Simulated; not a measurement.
# What strain does to BiTeBr (Janus 2H monolayer)

A free-standing Janus 2H monolayer of BiTeBr, relaxed with r2SCAN. The sheet's in-plane cell has a = 4.201 Å, b = 4.201 Å (γ = 120.0°), and its outermost atoms lie 3.84 Å apart along the normal. Around Bi lie 3 Te at 3.04 Å and 3 Br at 3.14 Å; around Te lie 3 Bi at 3.04 Å; around Br lie 3 Bi at 3.14 Å.

The axes x, y and z are those of this cell:
```yaml
crystal:
  lattice:
    - [4.20054, 0.00000, 0.00000]
    - [-2.10027, 3.63777, 0.00000]
    - [0.00000, 0.00000, 31.02867]
  atoms:
    - { symbol: Bi, position: [0.33333, 0.66667, 0.29179] }
    - { symbol: Te, position: [0.66667, 0.33333, 0.35102] }
    - { symbol: Br, position: [0.66667, 0.33333, 0.22735] }
```
Periodic in the plane only; c spans the vacuum.

Unstrained: With PBE the valence top lies at Γ and the conduction bottom at K, 1.848 eV higher; the smallest vertical gap, at Γ–M (0.33 of the way from Γ), is 2.283 eV. The r2SCAN gap is indirect, 2.091 eV (Γ to K), below the direct gap of 2.500 eV at Γ–M (0.33 of the way from Γ). Meshes: PBE 12×12×1, r2SCAN 12×12×1. Strains are changes of length per length. After each strain the atoms were relaxed again with r2SCAN within the symmetry that the strain leaves, so tilts or polar shifts that break it weren't tested; points keep the names that they have in the unstrained zone. The cell comes from a prototype generator: it can be a known phase or a hypothetical one. Spin polarisation is off.

Changes of the least gap in eV (an overlap counts as a negative gap):

| strain | area change (%) | space group | PBE | r2SCAN | energy rise, r2SCAN (meV/atom) |
| --- | --- | --- | --- | --- | --- |
| uniaxial +2.5 % along y | +2.5 | – | +0.113 | +0.117 | 3.3 |
| in-plane biaxial -5.0 % | -9.8 | – | -0.843 | -0.874 | 38.4 |
| in-plane biaxial -1.0 % | -2.0 | – | -0.146 | -0.151 | 1.2 |

Uniaxial +2.5 % along y, other directions held. r2SCAN: the gap goes from 2.091 to 2.208 eV (+0.117 eV); the edges go from Γ → K to Γ → (0.339, 0.328, 0); with r2SCAN the top three valence levels at Γ, grouped 2+1 from the top over 614 meV, become 1+1+1 over 622 meV. Stress change with r2SCAN, compression positive: xx -0.37, yy -0.70 N/m.

In-plane biaxial -5.0 %. r2SCAN: the gap goes from 2.091 to 1.217 eV (-0.874 eV). Stress change with r2SCAN, compression positive: xx +2.77, yy +2.77 N/m. For r2SCAN, dE_g/d ln A = 8.5 eV over this step.

In-plane biaxial -1.0 %. r2SCAN: the gap goes from 2.091 to 1.940 eV (-0.151 eV); with r2SCAN the top three valence levels at Γ, grouped 2+1 from the top over 614 meV, become 2+1 over 662 meV. Stress change with r2SCAN, compression positive: xx +0.48, yy +0.48 N/m. For r2SCAN, dE_g/d ln A = 7.5 eV over this step.

Spin-orbit coupling is left out; in compounds of Pb, Bi, Tl or Hg it can lower a gap by up to about 1 eV, split its edges or invert the bands.

Where an edge lies off the special points, it is a point of the mesh or the k point where a search put PBE's edge or least direct gap, reused for the other functionals, whose own edges may lie a little apart.

Coordinates of k points refer to the reciprocal vectors of the primitive cell of the runs.

The splittings at Γ are without spin-orbit coupling, which regroups them where it is of like size or larger.

Wall-clock times with 3 atoms in the input: PBE single point (4 runs), 17 to 46 s each; r2SCAN single point (4 runs), 34 s to 1.7 min each. They ran on 4 threads of Intel Xeon at 2.5 GHz (Skylake/Cascade Lake). Launch command: `dft run input.yaml --threads 4 --pin off --max-ram 5529MiB --backend cpu --events-out ev --progress --plain --runs-dir out`. This isn't a like-for-like benchmark. The hosts were shared, and the program was a development build.
